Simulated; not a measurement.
The cell is SnFCl as a Janus 1T monolayer; cell and atoms were relaxed with r2SCAN. The sheet's in-plane cell has a = 4.026 Å, b = 4.026 Å (γ = 120.0°), and its outermost atoms lie 2.30 Å apart along the normal. Around Sn lie 3 F at 2.42 Å and 3 Cl at 2.84 Å; around F lie 3 Sn at 2.42 Å; around Cl lie 3 Sn at 2.84 Å.

```yaml
crystal:
  lattice:
    - [4.02585, 0.00000, 0.00000]
    - [-2.01293, 3.48649, 0.00000]
    - [0.00000, 0.00000, 28.83815]
  atoms:
    - { symbol: Sn, position: [0.00000, 0.00000, 0.32338] }
    - { symbol: F, position: [0.33333, 0.66667, 0.34631] }
    - { symbol: Cl, position: [0.66667, 0.33333, 0.26658] }
```
Two periodic directions, a and b.

3 runs of the program on this cell differ in the functional (and in the settings that go with it). Levels are in eV from each run's valence top; v1 is the last filled band, c1 the first empty one.

Run A, mean stress -1.6 N/m (compression positive):
```tsv
point	v4	v3	v2	v1	c1	c2
Γ	-2.99	-1.65	-1.65	-0.98	2.60	5.27
M	-2.89	-2.02	-1.85	-0.35	3.46	4.34
K	-3.14	-2.26	-1.85	0.00	4.32	4.48
Γ–M (0.67)	-2.79	-2.15	-1.81	-0.40	3.21	4.59
```

Run B, mean stress +0.3 N/m (compression positive):
```tsv
point	v4	v3	v2	v1	c1	c2
Γ	-3.82	-2.08	-2.08	-1.13	4.32	6.59
M	-3.69	-2.51	-2.32	-0.36	5.25	6.10
K	-3.75	-2.83	-2.36	0.00	6.11	6.32
Γ–M (0.67)	-3.54	-2.66	-2.26	-0.45	4.95	6.42
```

Run C, mean stress 0.0 N/m (compression positive):
```tsv
point	v4	v3	v2	v1	c1	c2
Γ	-3.25	-2.00	-2.00	-1.13	2.98	5.76
M	-3.18	-2.33	-2.19	-0.34	3.87	4.70
K	-3.41	-2.58	-2.18	0.00	4.63	4.96
Γ–M (0.67)	-3.08	-2.46	-2.15	-0.44	3.59	5.02
```

Problem. Match the runs to LDA, r2SCAN, PBE0.

Solution. A is LDA, B is PBE0, C is r2SCAN. In order of the gap: LDA 2.60, r2SCAN 2.98, PBE0 4.32 eV.

All values are calculated for a non-magnetic cell, which may be hypothetical.

Spin-orbit coupling is left out, which matters wherever the heavy atoms make up the band edges.

The program warns that its thresholds are loose for a hybrid's stress.

The meshes of the hybrids are coarse, so their gaps aren't converged to the digits shown.

Wall-clock times with 3 atoms in the input: LDA single point, 2.7 s; PBE band structure, 3.4 s; r2SCAN single point, 6.2 s; r2SCAN relaxation, 11 s; PBE relaxation, 27 s; PBE0 single point, 1.7 min. They ran on 4 threads of Intel Xeon 6975P-C (Granite Rapids). Launch command: `dft run input.yaml --threads 4 --pin off --max-ram 5529MiB --backend cpu --events-out ev --progress --plain --runs-dir out`. Each time covers all that its run computed. The hosts were shared with other jobs. The program was a development build.
